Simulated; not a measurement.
All numbers below come from an electronic-structure code, DFT PBE, scalar-relativistic, plane waves, PAW. All cells share a 420 eV cutoff and Γ-centred k meshes spaced at most about 0.3 Å⁻¹ (about 0.25 or finer for metals, 2π included). Spin is collinear in cells that carry moments; the others ran without spin or lost their moments.

All energies are static (0 K, no zero-point motion).

Two forms of Be₃NiS₄ were relaxed alike.

A. (no moments)

```
CELL_PARAMETERS angstrom
4.93508 0.00000 0.00000
0.00000 4.93508 0.00000
0.00000 0.00000 4.93508
ATOMIC_POSITIONS crystal
Be 0.50000 0.50000 0.00000
Be 0.50000 0.00000 0.50000
Be 0.00000 0.50000 0.50000
Ni 0.00000 0.00000 0.00000
S 0.25811 0.25811 0.25811
S 0.25811 0.74189 0.74189
S 0.74189 0.25811 0.74189
S 0.74189 0.74189 0.25811
```

B. (parallel moments up to 0.9 μB)

```
CELL_PARAMETERS angstrom
4.97436 0.00000 0.00000
0.00000 4.97436 0.00000
0.00000 0.00000 4.97436
ATOMIC_POSITIONS crystal
Be 0.50000 0.00000 0.00000
Be 0.00000 0.00000 0.50000
Be 0.00000 0.50000 0.00000
Ni 0.00000 0.00000 0.00000
S 0.25702 0.25702 0.25702
S 0.74298 0.74298 0.25702
S 0.74298 0.25702 0.74298
S 0.25702 0.74298 0.74298
```

Task: Which form is favoured at zero pressure, and by what margin per atom?

Result: A is lower, by 142 meV/atom. A has Be and Ni ordered on zinc blende sites, space group P-43m (No. 215), 15.0 Å³/atom and no gap on its mesh; B has space group P-43m (No. 215), 15.4 Å³/atom and no gap. Their magnetic states differ too. In A, Be is surrounded by 4 S at 2.11 Å; around Ni lie 4 S at 2.21 Å; around S lie 3 Be at 2.11 Å and 1 Ni at 2.21 Å. In B, Be has 4 S at 2.17 Å and 2 Ni at 2.49 Å; Ni is surrounded by 4 S at 2.21 Å and 6 Be at 2.49 Å; around S lie 3 Be at 2.17 Å and 1 Ni at 2.21 Å. Both come from invented guesses. The lowest form computed is the arrangement of A with parallel moments up to 1.2 μB (P-43m), 25 meV/atom below it.

No Hubbard U is applied to the 3d shell of Ni. Another magnetic order may lie lower. Cells relaxed within their symmetry can be saddle points. Some candidate types were left out of the draw beforehand, so a known form may be missing.

The zinc blende ordering wins clearly over the sulvanite-type arrangement B, and magnetism isn't the reason: B already has moments, while allowing them in A's arrangement lowers its energy further. The Ni–S distance is 2.21 Å in both, so the difference probably lies in the beryllium and sulfur environments. In A, each S sits inside a tetrahedron of cations, suited to directional sp³-like bonding. In B its four cation neighbours crowd to one side, Be–S stretches from 2.11 to 2.17 Å, and Be lies only 2.49 Å from Ni. Sulvanites tolerate such contacts when a nearly empty transition-metal d shell can interact with filled d shells on the neighbouring cations; Be²⁺ has no d electrons to offer.

Formal charges give Ni²⁺, d⁸, whose t₂ shell is partly filled in a tetrahedral field. This accounts for the tendency towards a moment and, in the moment-free cubic form, for the missing gap. The ordering says nothing about stability against separation into BeS and nickel sulfides.
